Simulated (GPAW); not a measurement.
## AlP in GPAW: the effect of target pressure

Crystal: AlP.

```
Al P
1.0
     0.00000    2.82125    2.82125
     2.82125    0.00000    2.82125
     2.82125    2.82125    0.00000
Al P
1 1
Direct
  0.50000 0.50000 0.50000
  0.00000 0.00000 0.00000
```

The cell was built by a generator and needn't be a form met in nature.

Alike in all runs:

* Program: GPAW 26.7.0
* Task: relaxation of cell and atoms
* Functional: LDA
* Potentials or basis: the program's PAW data sets (release 1.2.1) made for this functional
* Cutoff: 600 eV
* Basis: pw
* k mesh: 8 × 8 × 8
* Occupations: fermi-dirac, width 0.05 eV
* Spin: no spin polarisation

Each run relaxes the cell or the atoms first.

```csv
target pressure,target pressure,relaxed volume (Å³/atom)
0 GPa,-,15.67
2 GPa,2 GPa,15.43
5 GPa,5 GPa,15.07
10 GPa,10 GPa,?
20 GPa,20 GPa,13.72
30 GPa,30 GPa,13.07
```

Question: What does the run with target pressure 10 GPa give?

Answer: Relaxed volume 14.56 Å³/atom.

Worked out: In Murnaghan's law V^(-B') rises as a straight line in P. The other rows fit best with B' = 3.5, V0 = 15.68 Å³/atom and B0 = 118 GPa, which gives 14.56 Å³/atom at 10 GPa, against the run's 14.56.

Caveats: the real-space grid changes only in steps as the cell moves; the volume moved by over 15 % at a fixed basis, so the end points are rough.

Cost: 6 timed runs behind this (LDA cell relaxation; inputs of 2 atoms) took 32 to 39 s of wall time each (median 36 s), on one thread of Arm Neoverse V1. The hosts were shared with other jobs.
